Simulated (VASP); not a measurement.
# W (R-3m) in VASP: further runs

Runs on W. Level: r2SCAN. Tasks: single point.

Program: VASP 6.6.1. These are calculated values, not measurements. Logs are shortened: lines on timing, memory, paths and dates and some standing lists are left out, and cuts for length are marked.

### Step 1. Starting point

The structure is trigonal, space group R-3m (No. 166). Conventional cell: a = 3.462 Å, b = 3.462 Å, c = 9.629 Å, α = 90.00°, β = 90.00°, γ = 120.00°. Around W (site symmetry 3m) lie 3 W at 2.32 Å.

The cell was built by a generator and needn't be a form met in nature.

### Step 2. Single point, r2SCAN

The input, POSCAR:

```
W
1.0
    1.7307842337      0.9992687433      3.2095318524
   -1.7307842337      0.9992687433      3.2095318524
    0.0000000000     -1.9985374865      3.2095318524
W
2
Direct
    0.2275400000      0.2275400000      0.2275400000
    0.7724600000      0.7724600000      0.7724600000
```

The input, INCAR.step1:

```
SYSTEM = W
  ALGO = Normal
  EDIFF = 1E-4
  ENCUT = 520
  GGA = PE
  ISMEAR = 0
  LASPH = .True.
  LCHARG = .False.
  LREAL = .False.
  LWAVE = .True.
  NBANDS = 21
  NELM = 100
  PREC = Accurate
  SIGMA = 0.1
```

The input, INCAR.step2:

```
SYSTEM = W
  ALGO = Normal
  EDIFF = 1E-7
  ENCUT = 520
  ISIF = 2
  ISMEAR = 0
  ISTART = 1
  LASPH = .True.
  LCHARG = .False.
  LMIXTAU = .True.
  LREAL = .False.
  LWAVE = .False.
  METAGGA = R2SCAN
  NBANDS = 21
  NELM = 100
  PREC = Accurate
  SIGMA = 0.1
```

The input, KPOINTS:

```
k-points
0
Gamma
  6 6 6
  0 0 0
```

Potentials or basis: VASP PAW PBE potentials, release 64 (W_sv).

Command:

```sh
$ cat potpaw_PBE.64/W_sv/POTCAR > POTCAR
$ cp INCAR.step1 INCAR
$ mpirun -np 1 vasp_std > vasp.out
$ cp INCAR.step2 INCAR
$ mpirun -np 1 vasp_std > vasp.out
```

OUTCAR:

```text
SYSTEM = W
   EDIFF = 1E-7
   ENCUT = 520
   ISIF = 2
   ISMEAR = 0
   ISTART = 1
   LASPH = .True.
   LREAL = .False.
   METAGGA = R2SCAN
   NELM = 100
   PREC = Accurate

 ion  position               nearest neighbor table
   1  0.228  0.228  0.228-   2 2.32   2 2.32   2 2.32   2 2.85   2 2.85   2 2.85
   2  0.772  0.772  0.772-   1 2.32   1 2.32   1 2.32   1 2.85   1 2.85   1 2.85

  LATTYP: Found a trigonal (rhomboedric) cell.
 ALAT       =     3.7809055524
 COS(alpha) =     0.5808936906

  Lattice vectors:

 A1 = (   1.7307842337,   0.9992687433,   3.2095318524)
 A2 = (  -1.7307842337,   0.9992687433,   3.2095318524)
 A3 = (   0.0000000000,  -1.9985374865,   3.2095318524)

Analysis of symmetry for initial positions (statically):
=====================================================================
 Subroutine PRICEL returns:
 Original cell was already a primitive cell.

 Routine SETGRP: Setting up the symmetry group for a
 trigonal (rhombohedral) supercell.

 Subroutine GETGRP returns: Found 12 space group operations
 (whereof 12 operations were pure point group operations)
 out of a pool of 12 trial point group operations.

The static configuration has the point symmetry D_3d.

Analysis of symmetry for dynamics (positions and initial velocities):
=====================================================================
 Subroutine PRICEL returns:
 Original cell was already a primitive cell.

 Routine SETGRP: Setting up the symmetry group for a
 trigonal (rhombohedral) supercell.

 Subroutine GETGRP returns: Found 12 space group operations
 (whereof 12 operations were pure point group operations)
 out of a pool of 12 trial point group operations.

The dynamic configuration has the point symmetry D_3d.

 Subroutine INISYM returns: Found 12 space group operations
 (whereof 12 operations are pure point group operations),
 and found     1 'primitive' translations

----------------------------------------------------------------------------------------

                                     Primitive cell

  volume of cell :      33.3057

  direct lattice vectors                    reciprocal lattice vectors
     1.730784234  0.999268743  3.209531852     0.288886385  0.166788632  0.103857307
    -1.730784234  0.999268743  3.209531852    -0.288886385  0.166788632  0.103857307
     0.000000000 -1.998537487  3.209531852     0.000000000 -0.333577264  0.103857307

  length of vectors
     3.780905552  3.780905552  3.780905552     0.349371051  0.349371051  0.349371051

  position of ions in fractional coordinates (direct lattice)
     0.227540000  0.227540000  0.227540000
     0.772460000  0.772460000  0.772460000

  ion indices of the primitive-cell ions
   primitive index   ion index
                 1           1
                 2           2

----------------------------------------------------------------------------------------

 KPOINTS: k-points

Automatic generation of k-mesh.
 Grid dimensions read from file:
 generate k-points for:    6    6    6

 Generating k-lattice:

  Cartesian coordinates                     Fractional coordinates (reciprocal lattice)
     0.048147731  0.027798105  0.017309551     0.166666667  0.000000000  0.000000000
    -0.048147731  0.027798105  0.017309551     0.000000000  0.166666667  0.000000000
     0.000000000 -0.055596211  0.017309551    -0.000000000 -0.000000000  0.166666667

  Length of vectors
     0.058228508  0.058228508  0.058228508

  Shift w.r.t. Gamma in fractional coordinates (k-lattice)
     0.000000000  0.000000000  0.000000000

 Subroutine IBZKPT returns following result:
 ===========================================

 Found     32 irreducible k-points:

 Following reciprocal coordinates:
            Coordinates               Weight
  0.000000  0.000000  0.000000      1.000000
  0.166667 -0.000000  0.000000      6.000000
  0.333333 -0.000000  0.000000      6.000000
  0.500000  0.000000  0.000000      3.000000
  0.166667  0.166667  0.000000      6.000000
  0.333333  0.166667  0.000000     12.000000
[... 16 lines left out ...]
  0.500000  0.500000  0.166667      6.000000
 -0.333333  0.500000  0.166667     12.000000
 [... further k-points ...]
   k-points           NKPTS =     32   k-points in BZ     NKDIM =     32   number of bands    NBANDS=     21
   number of dos      NEDOS =    301   number of ions     NIONS =      2
   total plane-waves  NPLWV =  21952
   dimension x,y,z NGX =    28 NGY =   28 NGZ =   28
   dimension x,y,z NGXF=    56 NGYF=   56 NGZF=   56
   ions per type =               2
   NGX,Y,Z   is equivalent  to a cutoff of  12.31, 12.31, 12.31 a.u.
   NGXF,Y,Z  is equivalent  to a cutoff of  24.62, 24.62, 24.62 a.u.
 SYSTEM =  W
   PREC   = accura    normal or accurate (medium, high low for compatibility)
   ISTART =      1    job   : 0-new  1-cont  2-samecut
   ICHARG =      0    charge: 1-file 2-atom 10-const
   ISPIN  =      1    spin polarized calculation?
   LNONCOLLINEAR =      F non collinear calculations
   LSORBIT =      F    spin-orbit coupling
   LASPH  =      T    aspherical Exc in radial PAW
   ENCUT  =  520.0 eV  38.22 Ry    6.18 a.u.   7.03  7.03  7.03*2*pi/ulx,y,z
   NELM   =    100;   NELMIN=  2; NELMDL=  0     # of ELM steps
   EDIFF  = 0.1E-06   stopping-criterion for ELM
   LREAL  =      F    real-space projection
   EDIFFG = 0.1E-05   stopping-criterion for IOM
   NSW    =      0    number of steps for IOM
   IBRION =     -1    ionic relax: 0-MD 1-quasi-New 2-CG
   NFREE  =      0    steps in history (QN), initial steepest desc. (CG)
   ISIF   =      2    stress and relaxation
   ISYM   =      2    0-nonsym 1-usesym 2-fastsym
   POTIM  = 0.5000    time-step for ionic-motion
   TEBEG  =    0.0;   TEEND  =   0.0 temperature during run
   PSTRESS=    0.0 pullay stress
   NELECT =      28.0000    total number of electrons
   NUPDOWN=      -1.0000    fix difference up-down
   EMIN   =  10.00;   EMAX   =-10.00  energy-range for DOS
   EFERMI =   0.00;   METHOD = LEGACY
   ISMEAR =     0;   SIGMA  =   0.10  broadening in eV -4-tet -1-fermi 0-gaus
   EFERMI_NEDOS =   21; number of points for ismear=-14 and -15
   IALGO  =     38    algorithm
   IMIX   =      4    mixing-type and parameters
     AMIX     =   0.40;   BMIX     =  1.00
     AMIX_MAG =   1.60;   BMIX_MAG =  1.00
  volume/ion in A,a.u.               =      16.65       112.38
  Fermi-wavevector in a.u.,A,eV,Ry     =   1.545094  2.919803 32.481381  2.387314
  Thomas-Fermi vector in A             =   2.650521
   LORBIT       =      0    0 simple, 1 ext, 2 COOP (PROOUT), +10 PAW based schemes
   METAGGA = R2SCAN    functional components
   LHFCALC =     F    Hartree Fock is set to
   AEXX    =    0.0000 exact exchange contribution
   IVDW    =     0    specifies the selected vdW correction
   LEPSILON=     F    determine dielectric tensor
   LRPA    =     F    only Hartree local field effects (RPA)
 non-spin polarized calculation
 Gauss-broadening in eV      SIGMA  =   0.10
  energy-cutoff  :      520.00
  volume of cell :       33.31
 maximum number of plane-waves:       917
   NGX = 15   NGY = 15   NGZ = 15

 number of electron      28.0000000 magnetization

 Free energy of the ion-electron system (eV)
  ---------------------------------------------------
  ext. energy  EPLUGINS =         0.00000000
  ---------------------------------------------------
  free energy    TOTEN  =       -98.06967444 eV

  energy without entropy =      -98.06029550  energy(sigma->0) =      -98.06498497

 E-fermi :  10.1212     XC(G=0): -14.2563

 val. band max:       10.1153597591   @ k =  -0.3333   0.1667   0.1667
 cond. band min:      10.1614354778   @ k =  -0.3333   0.3333   0.1667
 fundamental gap:      0.0460757187
 Fermi energy:        10.1211917445

 k-point     1 :       0.0000    0.0000    0.0000
  band No.  band energies     occupation
      1     -65.3145      2.00000
      2     -64.5810      2.00000
      3     -29.5982      2.00000
      4     -29.5982      2.00000
      5     -29.3536      2.00000
      6     -28.0611      2.00000
[... 13 lines left out ...]
     20      20.2424      0.00000
     21      24.1830      0.00000

 k-point     2 :       0.1667   -0.0000    0.0000
  band No.  band energies     occupation
      1     -65.2692      2.00000
      2     -64.6259      2.00000
      3     -29.6372      2.00000
      4     -29.6215      2.00000
      5     -29.3587      2.00000
      6     -28.0648      2.00000
[... 13 lines left out ...]
     20      21.0398      0.00000
     21      22.0399      0.00000

 k-point     3 :       0.3333   -0.0000    0.0000
  band No.  band energies     occupation
      1     -65.1509      2.00000
      2     -64.7435      2.00000
      3     -29.7157      2.00000
      4     -29.6671      2.00000
      5     -29.3615      2.00000
      6     -28.1414      2.00000
[... 13 lines left out ...]
     20      17.1966      0.00000
     21      21.8616      0.00000

 k-point     4 :       0.5000    0.0000    0.0000
  band No.  band energies     occupation
      1     -65.0494      2.00000
      2     -64.8446      2.00000
      3     -29.7529      2.00000
      4     -29.6893      2.00000
      5     -29.3630      2.00000
      6     -28.1944      2.00000
[... 13 lines left out ...]
     20      14.4862      0.00000
     21      22.2714      0.00000

 k-point     5 :       0.1667    0.1667    0.0000
  band No.  band energies     occupation
      1     -65.2657      2.00000
      2     -64.6293      2.00000
      3     -29.6767      2.00000
      4     -29.6269      2.00000
      5     -29.3458      2.00000
      6     -28.0981      2.00000
[... 13 lines left out ...]
     20      20.9524      0.00000
     21      22.2457      0.00000

 k-point     6 :       0.3333    0.1667    0.0000
  band No.  band energies     occupation
      1     -65.1823      2.00000
      2     -64.7119      2.00000
      3     -29.7620      2.00000
      4     -29.7105      2.00000
      5     -29.4119      2.00000
      6     -28.0673      2.00000
[... 13 lines left out ...]
     20      19.9105      0.00000
     21      21.4752      0.00000

 k-point     7 :       0.5000    0.1667   -0.0000
  band No.  band energies     occupation
      1     -65.0544      2.00000
      2     -64.8390      2.00000
      3     -29.8474      2.00000
      4     -29.7435      2.00000
      5     -29.4858      2.00000
      6     -28.0265      2.00000
[... 13 lines left out ...]
     20      15.9934      0.00000
     21      21.7428      0.00000
[... 291 lines left out ...]
      1     -65.1623      2.00000
      2     -64.7312      2.00000
      3     -29.8683      2.00000
      4     -29.7679      2.00000
      5     -29.3727      2.00000
      6     -28.1217      2.00000
[... 13 lines left out ...]
     20      18.1134      0.00000
     21      21.2398      0.00000

 k-point    21 :      -0.3333    0.3333    0.1667
  band No.  band energies     occupation
      1     -65.0488      2.00000
      2     -64.8439      2.00000
      3     -29.9597      2.00000
      4     -29.8808      2.00000
      5     -29.4658      2.00000
      6     -28.0440      2.00000
[... 13 lines left out ...]
     20      16.2453      0.00000
     21      20.1495      0.00000

 k-point    22 :      -0.1667    0.3333    0.1667
  band No.  band energies     occupation
      1     -65.0687      2.00000
      2     -64.8243      2.00000
      3     -29.9306      2.00000
      4     -29.7582      2.00000
      5     -29.5859      2.00000
      6     -27.9037      2.00000
[... 13 lines left out ...]
     20      19.0299      0.00000
     21      20.0141      0.00000

 k-point    23 :       0.5000    0.5000    0.1667
  band No.  band energies     occupation
      1     -65.1329      2.00000
      2     -64.7597      2.00000
      3     -30.0024      2.00000
      4     -29.8030      2.00000
      5     -29.5648      2.00000
      6     -27.9162      2.00000
[... 13 lines left out ...]
     20      17.4765      0.00000
     21      21.3048      0.00000

 k-point    24 :      -0.3333    0.5000    0.1667
  band No.  band energies     occupation
      1     -65.0538      2.00000
      2     -64.8383      2.00000
      3     -30.0581      2.00000
      4     -29.9097      2.00000
      5     -29.5543      2.00000
      6     -27.9346      2.00000
[... 13 lines left out ...]
     20      17.1099      0.00000
     21      19.7300      0.00000

 [... further k-points ...]

------------------------ aborting loop because EDIFF is reached ----------------------------------------

  FORCE on cell =-STRESS in cart. coord.  units (eV):
  Direction    XX          YY          ZZ          XY          YZ          ZX
  --------------------------------------------------------------------------------------
  -------------------------------------------------------------------------------------
  Total        8.8266407      8.8266407     11.9510161     -0.0000000      0.0000000      0.0000000
  in kB      424.6076894    424.6076894    574.9065255     -0.0000000      0.0000000      0.0000000
  external PRESSURE =     474.7073014 kB  Pullay stress =       0.0000000 kB

 VOLUME and BASIS-vectors are now :
 -----------------------------------------------------------------------------
  energy-cutoff  :      520.00
  volume of cell :       33.31
      direct lattice vectors                 reciprocal lattice vectors
     1.730784234  0.999268743  3.209531852     0.288886385  0.166788632  0.103857307
    -1.730784234  0.999268743  3.209531852    -0.288886385  0.166788632  0.103857307
     0.000000000 -1.998537487  3.209531852     0.000000000 -0.333577264  0.103857307

 POSITION                                       TOTAL-FORCE (eV/Angst)
 -----------------------------------------------------------------------------------
      0.00000      0.00000      2.19089         0.000000      0.000000      8.890878
      0.00000      0.00000      7.43770         0.000000     -0.000000     -8.890878
 -----------------------------------------------------------------------------------
    total drift:                               -0.000000      0.000000     -0.000000

  FREE ENERGIE OF THE ION-ELECTRON SYSTEM (eV)
  ---------------------------------------------------
  free  energy   TOTEN  =       -98.0696744382 eV

  energy  without entropy=      -98.0602954964  energy(sigma->0) =      -98.06498497
```

Wall time 37 s (1 thread of Intel Xeon 6975P-C (Granite Rapids), shared host); peak memory 0.17 GiB.

What came out:

* Free energy: -98.0697 eV
* Pressure: 47.5 GPa
* Largest force: 8.891 eV/Å
* Band gap on the k mesh: none (metal or under the smearing width)

Forces in eV/Å, atoms in the order of the input:
```
W    0.000  0.000  8.891
W    0.000  0.000 -8.891
```

Stress tensor (GPa, compression positive):
```
42.46  0.00  0.00
 0.00 42.46  0.00
 0.00  0.00 57.49
```

Caveat: the k mesh is coarse (spacing up to 0.37 Å⁻¹), so the values aren't converged; the pressure on the cell as given is tens of GPa; the PAW data sets were made with another functional, which shifts forces and pressure a little. The run has no spin-orbit coupling, so splittings on W are missing.

### Step 3. Single point, r2SCAN

This run uses another cell than the first one: it holds 1 atom, not 2.

The input, POSCAR:

```
W
1.0
    1.4931890531      0.8620931017      2.1155436223
   -1.4931890531      0.8620931017      2.1155436223
    0.0000000000     -1.7241862035      2.1155436222
W
1
Direct
    0.5000000000      0.5000000000      0.5000000000
```

The input, INCAR.step1:

```
ALGO = Normal
EDIFF = 1E-4
ENCUT = 520
GGA = PE
ISMEAR = 0
LASPH = True
LCHARG = False
LREAL = False
LWAVE = True
NBANDS = 13
NELM = 100
PREC = Accurate
SIGMA = 0.1
```

The input, INCAR.step2:

```
ALGO = Normal
EDIFF = 1E-7
ENCUT = 520
ISIF = 2
ISMEAR = 0
ISTART = 1
LASPH = True
LCHARG = True
LELF = True
LMIXTAU = True
LREAL = False
LVHAR = True
LWAVE = False
METAGGA = R2SCAN
NBANDS = 13
NELM = 100
PREC = Accurate
SIGMA = 0.1
```

The input, KPOINTS:

```
k-points
0
Gamma
  24 24 24
```

Potentials or basis: VASP PAW PBE potentials, release 64 (W_sv).

Command:

```sh
$ cat potpaw_PBE.64/W_sv/POTCAR > POTCAR
$ cp INCAR.step1 INCAR
$ mpirun -np 1 vasp_std > vasp.out
$ cp INCAR.step2 INCAR
$ mpirun -np 1 vasp_std > vasp.out
```

Run time: 4.5 min. Hardware: 1 thread of Intel Xeon 6975P-C (Granite Rapids), shared host; peak memory 0.35 GiB.

Results (log left out):

- Free energy: -50.8955 eV
- Pressure: 1.1 GPa
- Band gap on the k mesh: none (metal or under the smearing width)

Stress tensor (GPa, compression positive):
```
1.02 0.00 0.00
0.00 1.02 0.00
0.00 0.00 1.30
```

Levels at points of the mesh, in eV from the Fermi level:
```csv
k point,band 3,band 4,band 5,band 6,band 7,band 8,band 9,band 10,band 11,band 12
"(0.00, 0.00, 0.00)",-38.82,-38.51,-9.68,-1.99,-1.99,1.22,2.97,2.97,13.18,17.81
"(0.50, 0.00, 0.00)",-38.87,-38.71,-6.19,-2.17,-0.16,0.84,3.95,5.21,10.60,13.46
"(0.50, 0.50, 0.00)",-39.39,-38.94,-5.94,-5.02,2.96,4.58,5.39,6.45,10.61,13.97
"(0.50, 0.50, 0.50)",-39.15,-39.15,-5.89,-1.59,-1.59,1.98,5.80,5.80,11.80,12.76
```

Caveat: the PAW data sets were made with another functional, which shifts forces and pressure a little.
